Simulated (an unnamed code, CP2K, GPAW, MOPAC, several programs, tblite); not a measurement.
## Many methods on one cell: Ga2AsP (ordering on wurtzite)

Ga2AsP, ordered on the wurtzite lattice (P3m1) with 4 atoms a cell, relaxed with r2SCAN in the unnamed code, was computed with several methods. The symmetry is P3m1 (No. 156, trigonal); a = 3.918 Å, c = 6.459 Å in the conventional setting, 21.47 Å³ an atom. P has 4 Ga at 2.37–2.39 Å; As has 4 Ga at 2.42–2.46 Å; Ga has 1 P at 2.37 Å and 3 As at 2.42 Å; Ga has 3 P at 2.39 Å and 1 As at 2.46 Å. No spin polarisation. The prototype was imposed, so other structures may be more stable.

```cif
data_structure
_symmetry_space_group_name_H-M 'P 1'
_symmetry_Int_Tables_number 1
_cell_length_a 3.9184
_cell_length_b 3.9184
_cell_length_c 6.4588
_cell_angle_alpha 90.000
_cell_angle_beta 90.000
_cell_angle_gamma 120.000
_cell_volume 85.88
loop_
_atom_site_label
_atom_site_type_symbol
_atom_site_fract_x
_atom_site_fract_y
_atom_site_fract_z
_atom_site_occupancy
P1 P 0.66667 0.33333 0.99987 1
As1 As 0.33333 0.66667 0.49884 1
Ga1 Ga 0.66667 0.33333 0.63292 1
Ga2 Ga 0.33333 0.66667 0.11837 1
```

Gaps and times are for a single point on this cell; volume and bulk modulus come from each method's own relaxation or energy curve at fixed shape, which is too stiff where a cell has free coordinates or axes. Times are rough, from shared hosts (Arm Neoverse V1), and each method has its own mesh and cell size. A double dagger marks a value from a curve with shape and coordinates held. PM6 (MOPAC): levels, charges or heat of formation failed a check of plausibility, so no values are given. PM6 (MOPAC), PM7 (MOPAC), GFN1-xTB (tblite), GFN2-xTB (tblite) treat a cluster of cells at its zone centre, which samples few k points: where these miss a band edge, the gap comes out too large for that reason alone. Gaps from k meshes are read at a limited set of points (mesh, symmetry points, PBE's band edges), so each method's own least gap may be somewhat smaller. xTB and the PM methods were fitted mostly to molecules, and can miss a solid's gap by electronvolts. Minimal bases can be far off for gaps. GLLB-SC's gap includes the derivative discontinuity. d marks a direct gap, i an indirect one (no mark: not told apart), a dash a value that wasn't computed or didn't pass its checks.

```csv
method,kind,gap (eV),own volume (Å³/atom),bulk modulus (GPa),atoms computed,processor time
light PBE (260 eV and a coarse mesh),light plane-wave,0.91 d,–,–,4,3.4 s
GFN1-xTB (tblite),tight binding,0.43,–,–,72,–
GFN2-xTB (tblite),tight binding,2.16,–,–,72,–
PBE/SZV (CP2K),small basis,1.33 d,23.32‡,66‡,4,–
PM7 (MOPAC),semi-empirical,5.73,–,–,72,–
PM6 (MOPAC),semi-empirical,–,–,–,72,–
PBE,semilocal,0.89 d,22.23,68‡,4,20 s
PBE/single zeta (GPAW),small basis,0.99 d,–,–,4,–
PBE/DZVP (CP2K),small basis,0.86 d,22.49‡,65‡,4,–
GLLB-SC (GPAW),model potential,1.58,–,–,4,–
r2SCAN,semilocal,1.28 d,21.47,80‡,4,45 s
```

Against r2SCAN (1.28 eV) and with closed or daggered gaps left aside, the nearest gap at the points sampled is that of PBE/SZV (CP2K) (+0.05 eV) and the farthest that of PM7 (MOPAC) (+4.45 eV). r2SCAN is only a yardstick of convenience: semilocal gaps usually lie below measured ones, which GLLB-SC and hybrids aim to mend.

Volumes against r2SCAN's: PBE +3.6 %.

The runs are scalar-relativistic, without spin-orbit coupling.
